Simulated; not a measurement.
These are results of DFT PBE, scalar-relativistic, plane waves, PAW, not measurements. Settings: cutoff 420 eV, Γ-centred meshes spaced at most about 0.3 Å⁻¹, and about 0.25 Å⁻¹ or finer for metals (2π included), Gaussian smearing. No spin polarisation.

Temperature and zero-point effects are left out.

Question: Which of these relaxed structures of Ru₂Pt is the lowest in energy?
A.

```cif
data_structure
_symmetry_space_group_name_H-M 'Immm'
_symmetry_Int_Tables_number 71
_cell_length_a 2.7273
_cell_length_b 3.8240
_cell_length_c 8.2764
_cell_angle_alpha 90.000
_cell_angle_beta 90.000
_cell_angle_gamma 90.000
_cell_volume 86.32
loop_
_atom_site_label
_atom_site_type_symbol
_atom_site_symmetry_multiplicity
_atom_site_Wyckoff_symbol
_atom_site_fract_x
_atom_site_fract_y
_atom_site_fract_z
_atom_site_occupancy
Ru1 Ru 4 i 0.00000 0.00000 0.67582 1
Pt1 Pt 2 a 0.00000 0.00000 0.00000 1
```

B.

```cif
data_structure
_symmetry_space_group_name_H-M 'P6_3/mmc'
_symmetry_Int_Tables_number 194
_cell_length_a 2.7511
_cell_length_b 2.7511
_cell_length_c 13.2202
_cell_angle_alpha 90.000
_cell_angle_beta 90.000
_cell_angle_gamma 120.000
_cell_volume 86.65
loop_
_atom_site_label
_atom_site_type_symbol
_atom_site_symmetry_multiplicity
_atom_site_Wyckoff_symbol
_atom_site_fract_x
_atom_site_fract_y
_atom_site_fract_z
_atom_site_occupancy
Ru1 Ru 4 f 0.33333 0.66667 0.92322 1
Pt1 Pt 2 c 0.66667 0.33333 0.75000 1
```

Answer: A. The other, B, lies 12 meV/atom higher. Forms: A Immm; B P6_3/mmc. Counting all near atoms (those within 1.25 times the shortest distance at each site): A has Ru 12, Pt 12; B has Ru 12, Pt 12. Both come from invented guesses. The lowest form computed isn't among them: it has Ru and Pt ordered on fcc sites, space group I4/mmm (No. 139), 14.4 Å³/atom and lies 24 meV/atom below the best shown.

The k mesh leaves some 4 meV/atom of noise in the energy of each metallic cell. These runs have no spin–orbit coupling, which can matter for Pt. Cells relaxed within their symmetry can be saddle points. Some candidate types were left out of the draw beforehand, so a known form may be missing.
